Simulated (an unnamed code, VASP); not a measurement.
One calculation of H10C3, two programs

```
C H
1.0
     7.19197    0.00000    0.00000
     0.00000    7.19197    0.00000
     0.00000    0.00000    7.19197
C H
9 30
Direct
  0.25239 0.63429 0.93905
  0.28283 0.43166 0.99532
  0.62374 0.28205 0.46127
  0.77670 0.23237 0.32292
  0.24031 0.98491 0.56324
  0.23917 0.96270 0.35260
  0.65009 0.75465 0.26074
  0.77419 0.71369 0.75928
  0.13894 0.47541 0.48305
  0.38480 0.70941 0.92778
  0.18271 0.64333 0.80475
  0.16608 0.70944 0.04070
  0.15001 0.35727 0.01213
  0.36528 0.35612 0.89048
  0.35688 0.42244 0.12751
  0.50083 0.33738 0.38975
  0.57818 0.16054 0.54148
  0.67198 0.38664 0.56078
  0.89450 0.16837 0.39550
  0.72741 0.13467 0.21737
  0.82941 0.35539 0.25067
  0.23897 0.13057 0.60483
  0.11950 0.91774 0.62678
  0.36453 0.92102 0.62407
  0.25599 0.81712 0.31454
  0.10922 0.01182 0.29098
  0.35283 0.03961 0.28704
  0.78869 0.69903 0.23184
  0.55485 0.64027 0.29178
  0.59972 0.82961 0.13980
  0.65545 0.84917 0.37952
  0.80114 0.84851 0.82547
  0.80077 0.60225 0.85894
  0.86597 0.69668 0.63925
  0.63023 0.70690 0.71274
  0.27337 0.52471 0.53478
  0.05976 0.41485 0.59700
  0.16088 0.37011 0.37716
  0.06134 0.59235 0.42392
```

Alike in both runs: functional r2SCAN; dispersion D3(BJ); k mesh 1 × 1 × 1; occupations fermi-dirac, width 0.05 eV; no spin polarisation.

The unnamed code relaxed the structure, and its values are those at the end. VASP's run is a single point on that final structure, the one shown.

|  | VASP | unnamed code |
| --- | --- | --- |
| version | VASP 6.6.1 | unnamed code |
| potentials or method | VASP PAW PBE potentials, release 64 (C, H) | scalar-relativistic, plane waves, PAW |
| plane-wave cutoff (eV) | 520 | 500 |
| valence electrons in the cell | 66 | 66 |

|  | VASP | unnamed code | unnamed code less VASP |
| --- | --- | --- | --- |
| rms of the force components (eV/Å) | 0.096 | 0.119 | +0.0235 |
| dispersion energy (meV/atom) | -18.6 | -18.6 | -0.01 |

The unnamed code warned: «dispersion_damping_borrowed».

Caveats: the PAW data sets were made with another functional, which shifts forces and pressure a little (VASP). r2SCAN opens gaps a little over a GGA but as a rule still falls short of measured ones.

Time and hardware:

|  | unnamed code | VASP |
| --- | --- | --- |
| wall time | 6.7 min | not given |
| run on | 1 thread | 1 core |
| processor | Arm Neoverse V1 | AMD EPYC 9R45 (Zen 5) |
| launch command | `dft run input.yaml --threads 1 --pin off --max-ram 3072MiB --backend cpu --events-out ev --progress --plain --runs-dir out` | `mpirun -np 1 vasp_gam > vasp.out` |

Each time is that of a single run on a shared host, so it is rough. The unnamed code's time covers its whole relaxation, of 13 steps. The unnamed code was a development build. These times show the scale of the cost.
